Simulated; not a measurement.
MoSTe as a Janus 2H monolayer at its r2SCAN geometry, run at 4 levels of theory. The calculation is non-magnetic, and the structure need not be a phase that has been made.

The LDA input:
```yaml
crystal:
  lattice:
    - [3.3675647876, 0.0, 0.0]
    - [-1.6837823938, 2.916396655, 0.0]
    - [0.0, 0.0, 31.0533502432]
  atoms:
    - { symbol: Mo, position: [0.3333333333, 0.6666666667, 0.294325042] }
    - { symbol: S, position: [0.6666666667, 0.3333333333, 0.3414879611] }
    - { symbol: Te, position: [0.6666666667, 0.3333333333, 0.2336583998] }
  periodic: [true, true, false]
kpoints:
  mp_grid: { grid: [12, 12, 1] }
  band_path:
    path: [[0.0, 0.0, 0.0], [0.5, 0.0, 0.0], [0.3333333333, 0.3333333333, 0.0]]
    npoints: 1
hamiltonian:
  xc: lda
scf:
  occupations: { method: fixed }
  n_extra_bands: 4
output:
  forces: true
  stress: true
  eigenvalues: true
```

Main results, then, where recorded, the levels near the gap in eV from the Fermi energy (columns number the bands from 0), one row a point of the path (Γ, M, K):
```
Crystal: 3 atoms, lattice volume = 304.980 Å³
Symmetry: 6 space group operations
Space group: P3m1 (ITA 156)
```
```
Basis set: ecut = 420 eV, 5995 PW (Γ)
k-points: 19 of 144 (time reversal used)
SCF converged after 10 iterations
Free energy (F): -12541.120538 eV
Fermi energy:    -5.353316 eV
--- Forces (eV/Å), atoms counted from 1 ---
  atom   1  Mo      0.00000      0.00000      0.08176
  atom   2  S       0.00000      0.00000    -0.46569
  atom   3  Te      0.00000      0.00000      0.38317
--- 2D stress c σ (N/m, compression-positive) ---
       -3.840615       0.000000       0.000000
        0.000000      -3.840615       0.000000
        0.000000       0.000000       0.000000
  P = ½ c Tr σ = -3.8406 N/m
```
```tsv
band_15	band_16	band_17	band_18	band_19	band_20
-1.137	-1.137	0.000	2.438	2.438	3.445
-2.048	-0.818	-0.764	1.487	1.670	3.020
-3.174	-2.088	-0.438	0.942	2.085	2.734
```

With LDA the valence top lies at Γ and the conduction bottom at K, 0.94 eV higher; the smallest vertical gap, at K, is 1.38 eV.

Problem. Another run on the same cell gave
```
Basis set: ecut = 500 eV, 7733 PW (Γ)
k-points: 7 of 36 (time reversal used)
hybrid outer 1: dexx = +7.257e-4 eV, tail = 9.74e-7 eV
hybrid outer 2: dexx = +7.915e-9 eV, tail = 1.43e-9 eV, Δε = 3.03e-4 eV, ΔF = 1.24e-3 eV/Å
hybrid SCF converged: 2 outer / 12 inner (+7 warm-up)
Free energy (F): -12869.262325 eV
Fermi energy:    -5.546537 eV
--- Forces (eV/Å), atoms counted from 1 ---
  atom   1  Mo      0.00000      0.00000    -0.07833
  atom   2  S       0.00000      0.00000    -0.12471
  atom   3  Te      0.00000      0.00000      0.20302
--- 2D stress c σ (N/m, compression-positive) ---
       -0.974302       0.000000       0.000000
        0.000000      -0.974302       0.000000
        0.000000       0.000000       0.000000
  P = ½ c Tr σ = -0.9743 N/m
```
```tsv
band_15	band_16	band_17	band_18	band_19	band_20
-1.254	-1.254	0.000	3.101	3.101	4.181
-2.331	-0.919	-0.916	2.081	2.303	3.830
-3.516	-2.395	-0.420	1.469	2.731	3.446
```
Which level of theory and mesh gave it?

Solution. It is r2SCANh, judged by the exchange loop and the size of the gap (a near hybrid could fit too), on 6×6×1; the blocks that differ from the first input, but for the band path:
```yaml
kpoints:
  mp_grid: { grid: [6, 6, 1] }
hamiltonian:
  xc: r2scanh
```
r2SCANh gives an indirect gap of 1.47 eV, from Γ to K; the least direct gap is 1.89 eV at K. The mean in-plane stress at these positions is -1.0 N/m, compression counted positive. The stress of a hybrid is loosely converged here.

HSE06+SOC. Against the first input these blocks differ (the band path and keys that only write files left aside):
```yaml
kpoints:
  mp_grid: { grid: [6, 6, 1] }
hamiltonian:
  xc: hse06
scf:
  occupations: { method: fermi_dirac, width: 0.02 }
  n_extra_bands: 8
magnetization:
  noncollinear: true
  spin_orbit: true
output:
  eigenvalues: true
```

```
Basis set: ecut = 420 eV, 5995 PW (Γ)
k-points: 7 of 36 (time reversal used)
Exchange kernel: α = 0.2500, screened, ω = 0.2079 Å⁻¹, Wigner–Seitz truncation, v(0) = 1045.5718 eV·Å³, q-mesh 6×6×1
hybrid outer 1: dexx = +9.036e-3 eV, tail = 7.32e-5 eV
hybrid outer 2: dexx = +9.000e-7 eV, tail = 5.64e-8 eV, Δε = 4.07e-3 eV
hybrid SCF converged: 2 outer / 11 inner (+8 warm-up)
Free energy (F): -12843.302654 eV
Fermi energy:    -4.810538 eV
```
```tsv
band_30	band_31	band_32	band_33	band_34	band_35	band_36	band_37	band_38	band_39	band_40	band_41
-2.022	-2.022	-1.867	-1.867	-0.690	-0.690	2.384	2.384	2.449	2.449	3.100	3.100
-3.082	-3.082	-1.679	-1.679	-1.538	-1.538	1.354	1.354	1.601	1.601	3.085	3.085
-4.370	-4.190	-3.137	-3.116	-1.221	-0.956	0.691	0.744	2.014	2.020	2.659	2.856
```

The HSE06+SOC gap is indirect, 1.38 eV (Γ to K), below the direct gap of 1.65 eV at K.

Problem. Another run on the same cell gave
```
Basis set: ecut = 420 eV, 5995 PW (Γ)
k-points: 7 of 36 (time reversal used)
hybrid outer 1: dexx = +1.506e-2 eV, tail = 7.58e-5 eV
hybrid outer 2: dexx = +7.058e-7 eV, tail = 1.65e-8 eV, Δε = 2.33e-3 eV, ΔF = 5.05e-3 eV/Å
hybrid SCF converged: 2 outer / 18 inner (+6 warm-up)
Free energy (F): -12845.385699 eV
Fermi energy:    -5.864676 eV
--- Forces (eV/Å), atoms counted from 1 ---
  atom   1  Mo      0.00000      0.00000    -0.11081
  atom   2  S       0.00000      0.00000    -0.23979
  atom   3  Te      0.00000      0.00000      0.35065
--- 2D stress c σ (N/m, compression-positive) ---
       -2.276268       0.000000       0.000000
        0.000000      -2.276268       0.000000
        0.000000       0.000000       0.000000
  P = ½ c Tr σ = -2.2763 N/m
```
```tsv
band_15	band_16	band_17	band_18	band_19	band_20
-1.260	-1.260	0.000	3.823	3.823	4.803
-2.384	-0.964	-0.888	2.757	2.995	4.501
-3.631	-2.462	-0.388	2.087	3.406	4.185
```
Which level of theory and mesh gave it?

Solution. It is PBE0, judged by the exchange loop and the size of the gap (a near hybrid could fit too), on 6×6×1; the blocks that differ from the first input, but for the band path:
```yaml
kpoints:
  mp_grid: { grid: [6, 6, 1] }
hamiltonian:
  xc: pbe0
```
With PBE0 the valence top lies at Γ and the conduction bottom at K, 2.09 eV higher; the smallest vertical gap, at K, is 2.47 eV. With the atoms held, the mean in-plane stress is -2.3 N/m (compression positive). The stress of a hybrid is loosely converged here.

The hybrids run on coarser meshes, which limits their stresses and small splittings of levels.

Totals of different functionals, or with and without spin-orbit coupling, can't be compared.

Only the levels marked +SOC include spin-orbit coupling.

The meshes of the hybrids are coarse, so their gaps aren't converged to the digits shown.

Wall time of the runs with 3 atoms in the input, where recorded: LDA single point, 6.4 s; PBE band structure, 7.4 s. They ran on 2 threads (processor not recorded). Launch command: `dft run input.yaml --threads 2 --pin off --max-ram 18432MiB --backend cpu --events-out ev --progress --plain --runs-dir out`. Each time covers all that its run computed. The program was a development build.
